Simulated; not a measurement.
# KBrF₄: from a guess to a relaxed structure

The calculation used DFT PBE, scalar-relativistic, plane waves, PAW. Cutoff 420 eV, Gaussian smearing, Γ-centred meshes. Cell and atoms relax first on a coarse mesh, the cell is then made exact in the group found at 0.06 to 0.08 Å, and last on a converged mesh; the steps can't lower the symmetry of their start. No spin polarisation.

Recipe of this trial structure of KBrF₄: species swapped into a database cell of RbAuF4 (I4/mcm, No. 140), with K on the Rb sites and Br on the Au sites. Lengths were set from tabulated atomic sizes, so they are only a guess.

```cif
data_structure
_symmetry_space_group_name_H-M 'P 1'
_symmetry_Int_Tables_number 1
_cell_length_a 7.5208
_cell_length_b 7.5208
_cell_length_c 7.5208
_cell_angle_alpha 130.144
_cell_angle_beta 130.144
_cell_angle_gamma 73.177
_cell_volume 242.72
loop_
_atom_site_label
_atom_site_type_symbol
_atom_site_fract_x
_atom_site_fract_y
_atom_site_fract_z
_atom_site_occupancy
K1 K 0.75000 0.75000 0.00000 1
K2 K 0.25000 0.25000 0.00000 1
Br1 Br 0.00000 0.50000 0.50000 1
Br2 Br 0.50000 0.00000 0.50000 1
F1 F 0.95746 0.45746 0.18462 1
F2 F 0.72716 0.22716 0.18462 1
F3 F 0.04254 0.54254 0.81538 1
F4 F 0.54254 0.72716 0.50000 1
F5 F 0.27284 0.77284 0.81538 1
F6 F 0.77284 0.95746 0.50000 1
F7 F 0.45746 0.27284 0.50000 1
F8 F 0.22716 0.04254 0.50000 1
```

Formation energies are uncorrected and refer to the elements' standard structures at the same level (F₂ as a molecule). The references include crystalline Br.

Problem. What does it relax into?

Solution. The symmetry stays I4/mcm (No. 140). The volume per atom shrinks by 5.9 %, from 20.2 to 19.0 Å³. The shortest distance goes from 1.98 Å (Br–F) to 1.94 Å (Br–F). Conventional cell: a = 6.353 Å, c = 11.322 Å. K is surrounded by 8 F at 2.82 Å; around Br lie 4 F at 1.94 Å; F has 1 Br at 1.94 Å, 2 F at 2.74 Å and 2 K at 2.82 Å.

```
K Br F
1.0
    -3.17640    3.17640    5.66124
     3.17640   -3.17640    5.66124
     3.17640    3.17640   -5.66124
K Br F
2 2 8
Cartesian
  0.0000 0.0000 8.4919
  0.0000 0.0000 2.8306
  3.1764 0.0000 0.0000
  0.0000 3.1764 0.0000
  -0.9681 2.2083 7.0313
  -0.9681 2.2083 4.2911
  4.1445 0.9681 -1.3701
  2.2083 0.9681 4.2911
  4.1445 0.9681 1.3701
  2.2083 0.9681 7.0313
  0.9681 2.2083 1.3701
  0.9681 2.2083 -1.3701
```

Problem. How does it come out in energy, and is it a metal?

Solution. The energy over the elements is −1.675 eV/atom and the gap on the 6×6×6 mesh of the 12-atom cell is 3.22 eV.

Whether it is stable depends on the other phases of the system, which aren't compared here.

The last run used Gaussian smearing of 0.02 eV. Kohn–Sham gaps at this level usually fall short of measured ones. The reference form of Br is held partly by dispersion forces, which this level lacks. A later test with randomly moved atoms came back to the same energy, though modes that don't fit the test's cell weren't probed.

Of two of the runs behind this (PBE cell relaxation; inputs of 12 atoms), the shorter took 47 s of wall time and the longer 2.4 min, on one thread of Arm Neoverse V1. Launch command: `dft run input.yaml --threads 1 --pin off --max-ram 2560MiB --backend cpu --events-out ev --progress --plain --runs-dir out`. The hosts were shared with other jobs. The program was a development build.
